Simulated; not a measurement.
An input:

```yaml
crystal:
  lattice:
    - [2.7175247595, 0.0, 0.0]
    - [-1.3587623798, 2.3534454772, 0.0]
    - [0.0, 0.0, 4.2844606206]
  atoms:
    - { symbol: Os, position: [0.3333333333, 0.6666666667, 0.25] }
    - { symbol: Os, position: [0.6666666667, 0.3333333333, 0.75] }
hamiltonian:
  xc: lda
  pseudopotentials:
    kind: paw_fr
    paw:
      Os: "pseudopotentials/Os.paw"
basis:
  ecutwfc: 420
  fft_grid_basis: typed
kpoints:
  mp_grid: { grid: [13, 13, 8], shift: [0, 0, 0] }
magnetization:
  noncollinear: true
  spin_orbit: true
scf:
  occupations: { method: fermi_dirac, width: 0.1 }
```

Output

```
Warning: the record states the generating functional pbe (its physics header spells it `PBE`), which answers neither for hamiltonian.xc's functional nor for the lda family's — results may be inconsistent (PPs are generated against a specific XC)
Engine: dft, x86_64-unknown-linux-gnu
Pseudopotentials: kind: paw_fr
Pseudopotential: Os, paw_fr, valence charge 16, recommended cutoff 420 eV (normal) 
Functional definition: SPW92
  exchange = slater_x
  correlation = pw_c
non-collinear run that drives no moment, with spin-orbit: no starting moment large enough to seed its density (crystal.atoms[].spin), no starting occupations that ask for one, no magnetisation constraint and no magnetic field, so the semilocal B_xc is pinned to zero
Crystal: 2 atoms, lattice volume = 27.401 Å³
Basis set: ecut = 420 eV, 537 PW (Γ)
Bands: 40, of which v1, the nominal top of the filled ones, is band 32 counted from 1 (31 counted from 0)
Symmetry: 24 space group operations + 24 with time reversal
Magnetic group: BNS 194.264 (UNI 1494), of the structure as read, at distance tolerance 3.0e-5 Å
k-points: 105 of 1352
Projection manifold: j_resolved (fully-relativistic pseudo-atomic orbitals)
Non-local potential: Os, projectors of the file, l = 0: 3, l = 1: 4, l = 2: 4, l = 3: 2
PAW form: soft (Blöchl's): semilocal exchange-correlation on the pseudo side does not see the compensation charge
PAW frozen core: Os, regenerated for the run's functional, and the local potential with it (the file was generated under x = pbe(κ = 0.804, μ = 0.2195149727645171), c = pbe(β = 0.06672455060314922))
PAW one-centre angular grid: Os, 590 points (default); XC on 64 Gauss nodes
Initial density: superposition of atomic densities (chi_scale 0.1, normalization cell)
Initial wavefunctions: pseudopotential atomic-orbital guess
Functional: x = slater, c = lda
SCF iter   1: F=—  HF=-22293.592485 eV  |F-HF|=—  |Δ(HF+E_count)|=         —  Δρ=5.95e-2  dr2=7.94e-1  dr2_m=0.00e0 (ungated)  ethr=3.10e-3  |M|=0.00e0 ∫|m|=0.00e0 μB  |m|>n=0.0e0 m-floor=0.0e0 τ_xc=0.0e0  β_m=0.30  ⟨swp⟩=6.7  Hψ=9412  notcnv=0
SCF iter   2: F=—  HF=-22293.429073 eV  |F-HF|=—  |Δ(HF+E_count)|=   1.63e-1  Δρ=4.26e-2  dr2=3.94e-1  dr2_m=0.00e0 (ungated)  ethr=2.48e-3  |M|=0.00e0 ∫|m|=0.00e0 μB  |m|>n=0.0e0 m-floor=0.0e0 τ_xc=0.0e0  β_m=0.65  ⟨swp⟩=2.0  Hψ=2759  notcnv=0
SCF iter   3: F=—  HF=-22293.285021 eV  |F-HF|=—  |Δ(HF+E_count)|=   1.44e-1  Δρ=2.59e-3  dr2=5.76e-4  dr2_m=0.00e0 (ungated)  ethr=1.23e-3  |M|=0.00e0 ∫|m|=0.00e0 μB  |m|>n=0.0e0 m-floor=0.0e0 τ_xc=0.0e0  β_m=0.75  ⟨swp⟩=2.1  Hψ=3389  notcnv=0  defer=10
SCF iter   4: F=—  HF=-22293.285228 eV  |F-HF|=—  |Δ(HF+E_count)|=   2.07e-4  Δρ=2.98e-4  dr2=1.88e-5  dr2_m=0.00e0 (ungated)  ethr=1.80e-6  |M|=0.00e0 ∫|m|=0.00e0 μB  |m|>n=0.0e0 m-floor=0.0e0 τ_xc=0.0e0  β_m=0.73  ⟨swp⟩=2.1  Hψ=3718  notcnv=0  defer=10
SCF iter   5: F=—  HF=-22293.285230 eV  |F-HF|=—  |Δ(HF+E_count)|=   1.81e-6  Δρ=4.73e-5  dr2=2.15e-7  dr2_m=0.00e0 (ungated)  ethr=5.88e-8  |M|=0.00e0 ∫|m|=0.00e0 μB  |m|>n=0.0e0 m-floor=0.0e0 τ_xc=0.0e0  β_m=0.76  ⟨swp⟩=2.0  Hψ=3797  notcnv=0  defer=10
SCF iter   6: F=-22293.285230 eV  HF=-22293.285230 eV  |F-HF|=2.58e-10  |Δ(HF+E_count)|=   4.06e-7  Δρ=1.02e-5  dr2=1.79e-8  dr2_m=0.00e0 (ungated)  ethr=3.13e-10  |M|=0.00e0 ∫|m|=0.00e0 μB  |m|>n=0.0e0 m-floor=0.0e0 τ_xc=0.0e0  ⟨swp⟩=2.3  Hψ=4268  notcnv=0
SCF 1 converged in 6 iterations: F = -22293.285230 eV  dr2 = 1.79e-8
SCF converged after 6 iterations
Magnetization: |M| = 0.0000 μB,  M = (+0.0000, +0.0000, +0.0000) μB
Absolute magnetization: 0.0000 μB (∫|m|)
  site 0: m = (+0.0000, +0.0000, +0.0000) μB, |m| = 0.0000 μB  (R = 1.10 Å)
  site 1: m = (+0.0000, +0.0000, +0.0000) μB, |m| = 0.0000 μB  (R = 1.10 Å)
Free energy (F): -22293.285230 eV
Harris-Foulkes:  -22293.285230 eV  (|F-HF|=2.58e-10)
Internal energy: -22293.249321 eV  (E = F + TS)
E sigma→0 (E₀):  -22293.267276 eV
Entropy (-TS):   -0.035909 eV (-17.955 meV/atom)
Fermi energy:    26.426856 eV
--- Per-component energies (eV) ---
  E_band       = -129.932929
  E_kinetic    = 1127.231176
  E_local      = -1534.828483  (includes V_loc(G=0)·N_el)
  E_nonlocal   = -6.368367
  E_hartree    = 639.338366
  E_xc         = -531.677255
  E_vxc        = -570.024798  (∫ρ·V_xc dr)
  E_paw        = -17539.117531  (= ΣΔE_a)
  E_vpaw       = -424.613532  (= ΣTr[D̂ρ^β])
  E_aug_tail   = -0.000146  (compensation charges beyond the density's cutoff)
  E_ewald      = -4448.570677
  E_core_change = 0.743595  (= ΣΔE_core)
  E_smearing   = -0.035909  (= −TS)
  E_closure    = 0.000000  (closes the sum)
  Σ components = -22293.285230   (vs F -22293.285230, Δ=0.00e0)
```

Cost: a run of the calculation behind this (2 atoms in its input) took 1.4 s (wall time) on 4 threads (processor not recorded). The program was a development build.
